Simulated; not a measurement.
## Structure search: one BP candidate

Computed with DFT PBE, scalar-relativistic, plane waves, PAW. Cutoff 420 eV, Gaussian smearing, Γ-centred meshes. Cell and atoms relax first on a coarse mesh and then on a finer one. In between, the cell is made exact in the group found at 0.06 Å. In metals the finer mesh still leaves noise of several meV/atom or more. The steps can't lower the symmetry of their start. No spin polarisation.

Recipe of this trial structure of BP: 4-connected net, two elements alternating (P6_422, No. 181). The dimensions are guesses.

Space group P6_422 (No. 181). a = 3.040 Å, b = 3.040 Å, c = 6.834 Å, α = 90.00°, β = 90.00°, γ = 120.00°
| atom | site | symmetry | x | y | z |
| --- | --- | --- | --- | --- | --- |
| B | 3c | 222 | 0.0000 | 0.5000 | 0.3333 |
| P | 3d | 222 | 0.5000 | 0.5000 | 0.1667 |

Energies over the elements count from the elements' standard structures at the same level, with no fitted energy shifts. The references include black phosphorus.

Problem. What does it relax into?

Solution. The symmetry stays P6_422 (No. 181). The volume per atom grows by 19.1 %, from 9.1 to 10.9 Å³. The shortest distance goes from 1.90 Å (B–P) to 2.01 Å (B–P). The energy falls by about 0.22 eV/atom (the start's value is from the coarse mesh). Conventional cell: a = 3.279 Å, c = 6.995 Å. B has 4 P at 2.01 Å; P has 4 B at 2.01 Å.

```
B P
1.0
     3.27894    0.00000    0.00000
    -1.63947    2.83964    0.00000
     0.00000    0.00000    6.99550
B P
3 3
Direct
  0.00000 0.50000 0.33333
  0.50000 0.00000 0.00000
  0.50000 0.50000 0.66667
  0.50000 0.50000 0.16667
  0.00000 0.50000 0.83333
  0.50000 0.00000 0.50000
```

Problem. Give its energy and gap.

Solution. The energy over the elements is +0.06 eV/atom. The gap on the 12×12×6 mesh of the 6-atom cell is 0.04 eV by band count, less than the smearing, so the run treats it as a metal.

It can't be a ground state, since the elements alone are lower.

The last run used Gaussian smearing of 0.10 eV. The reference form of P is held partly by dispersion forces, which this level lacks. A later test with randomly moved atoms came back to the same energy, though modes that don't fit the test's cell weren't probed. In all, the 3 runs took 69 s on 1 thread of Arm Neoverse V1, with other jobs on the host. Another cell of BP relaxed alike, in P3_121, lies 0.30 eV/atom lower, so this cell isn't the stable form at this level.
